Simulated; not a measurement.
**ScAl3N3: start and end of a relaxation**

The cell of ScAl3N3 is invented: species swapped into a database cell of Zn3SbN3 (Cm, No. 8), with Al on the Zn sites and Sc on the Sb sites. Its size is a rough estimate.

start.cif

```cif
data_structure
_symmetry_space_group_name_H-M 'Cm'
_symmetry_Int_Tables_number 8
_cell_length_a 6.5935
_cell_length_b 6.3785
_cell_length_c 5.4170
_cell_angle_alpha 90.000
_cell_angle_beta 125.213
_cell_angle_gamma 90.000
_cell_volume 186.13
loop_
_atom_site_label
_atom_site_type_symbol
_atom_site_symmetry_multiplicity
_atom_site_Wyckoff_symbol
_atom_site_fract_x
_atom_site_fract_y
_atom_site_fract_z
_atom_site_occupancy
Sc1 Sc 2 a 0.43949 0.50000 0.99759 1
Al1 Al 2 a 0.85734 0.50000 0.88192 1
Al2 Al 4 b 0.96456 0.27942 0.48017 1
N1 N 4 b 0.82345 0.76551 0.70012 1
N2 N 2 a 0.80128 0.50000 0.18781 1
```

All numbers below come from an electronic-structure code, DFT PBE, scalar-relativistic, plane waves, PAW. Cutoff 420 eV, Gaussian smearing, Γ-centred meshes. Cell and atoms relax first on a coarse mesh, the cell is then made exact in the group found at 0.06 to 0.08 Å, and last on a converged mesh; the steps can't lower the symmetry of their start. No spin polarisation.

end.cif

```cif
data_structure
_symmetry_space_group_name_H-M 'Cm'
_symmetry_Int_Tables_number 8
_cell_length_a 6.3384
_cell_length_b 6.5393
_cell_length_c 5.4327
_cell_angle_alpha 90.000
_cell_angle_beta 125.614
_cell_angle_gamma 90.000
_cell_volume 183.06
loop_
_atom_site_label
_atom_site_type_symbol
_atom_site_symmetry_multiplicity
_atom_site_Wyckoff_symbol
_atom_site_fract_x
_atom_site_fract_y
_atom_site_fract_z
_atom_site_occupancy
Sc1 Sc 2 a 0.93306 0.00000 0.96967 1
Al1 Al 2 a 0.43758 0.00000 0.95367 1
Al2 Al 4 b 0.43239 0.75572 0.45210 1
N1 N 4 b 0.30233 0.23571 0.69213 1
N2 N 2 a 0.33406 0.00000 0.21610 1
```

The symmetry stays Cm (No. 8). The volume per atom shrinks by 1.6 %, from 13.3 to 13.1 Å³. The shortest distance goes from 1.89 Å (Al–N) to 1.88 Å (Al–N).

For ScAl3N3, the volume per atom is 13.08 Å³, the density is 3.05 g/cm³ and the energy over the elements is −0.92 eV/atom. The gap on the 8×8×8 mesh of the 7-atom cell is 0 eV (a metal).

Energies over the elements count from the elements' standard structures at the same level (N₂ as a molecule), with no fitted energy shifts. Whether it is stable depends on the other phases of the system, which aren't compared here.

The last run used Gaussian smearing of 0.10 eV. Symmetry constrained the relaxation, so the result can be a saddle point.

Wall-clock times with 7 atoms in the input, where recorded: PBE single point (2 runs), 28 s each; PBE cell relaxation (2 runs), 53 s to 3.9 min each. They ran on one thread of Arm Neoverse V1. Launch command: `dft run input.yaml --threads 1 --pin off --max-ram 2560MiB --backend cpu --events-out ev --progress --plain --runs-dir out`. Each time covers all that its run computed. The hosts were shared, so the times are rough. The program was a development build.
